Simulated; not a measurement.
## Ga2PN (ordering on zincblende) under strain

Ga2PN, ordered on the zincblende lattice (P-4m2) with 4 atoms a cell, relaxed with r2SCAN. It is tetragonal, P-4m2 (No. 115); conventional cell a = 3.531 Å, c = 4.957 Å, 15.45 Å³ an atom. N is surrounded by 4 Ga at 2.04 Å; Ga is surrounded by 2 N at 2.04 Å and 2 P at 2.29 Å; P is surrounded by 4 Ga at 2.29 Å.

The axes x, y and z are those of this cell:
```yaml
crystal:
  lattice:
    - [3.53091, 0.00000, 0.00000]
    - [0.00000, 3.53091, 0.00000]
    - [0.00000, 0.00000, 4.95713]
  atoms:
    - { symbol: N, position: [0.00000, 0.00000, 0.00000] }
    - { symbol: Ga, position: [0.00000, 0.50000, 0.79278] }
    - { symbol: P, position: [0.50000, 0.50000, 0.50000] }
    - { symbol: Ga, position: [0.50000, 0.00000, 0.20722] }
```

Unstrained: The HSE06 gap is direct at Γ: 0.326 eV. Meshes: HSE06 6×6×4. Strains are changes of length per length. After each strain the atoms were relaxed again with r2SCAN within the symmetry that the strain leaves, so tilts or polar shifts that break it weren't tested; points keep the names that they have in the unstrained zone. The cell comes from a prototype generator: it can be a known phase or a hypothetical one. Spin polarisation is off.

Changes of the least gap in eV (an overlap counts as a negative gap):
```tsv
strain	volume change (%)	space group	HSE06
isotropic +4.67 % on every length	+14.7	P-4m2	-0.210
biaxial -3.57 % in x and y, z held	-7.0	P-4m2	-0.066
```

Isotropic +4.67 % on every length. HSE06: the gap goes from 0.326 to 0.116 eV (-0.210 eV); so small a gap is at the limit of these settings; with HSE06 the top three valence levels at Γ, grouped 2+1 from the top over 687 meV, become 2+1 over 521 meV. For HSE06, dE_g/d ln V = -1.5 eV over this step.

Biaxial -3.57 % in x and y, z held. HSE06: the gap goes from 0.326 to 0.260 eV (-0.066 eV); with HSE06 the top three valence levels at Γ, grouped 2+1 from the top over 687 meV, become 2+1 over 1051 meV.

The meshes of the hybrids are coarse, so their gaps aren't converged to the digits shown.

The splittings at Γ are without spin-orbit coupling, which regroups them where it is of like size or larger.

Run times: 6 timed runs behind this (inputs of 4 atoms) took 5.7 to 90 s of wall time each (median 41 s), on 2 to 4 threads (processor not recorded). Of these: r2SCAN relaxation, 22 s on 2 threads; HSE06 single point (3 runs), 52 to 90 s each on 2 to 4 threads. The times give a sense of scale, and aren't a controlled comparison. The program was a development build.
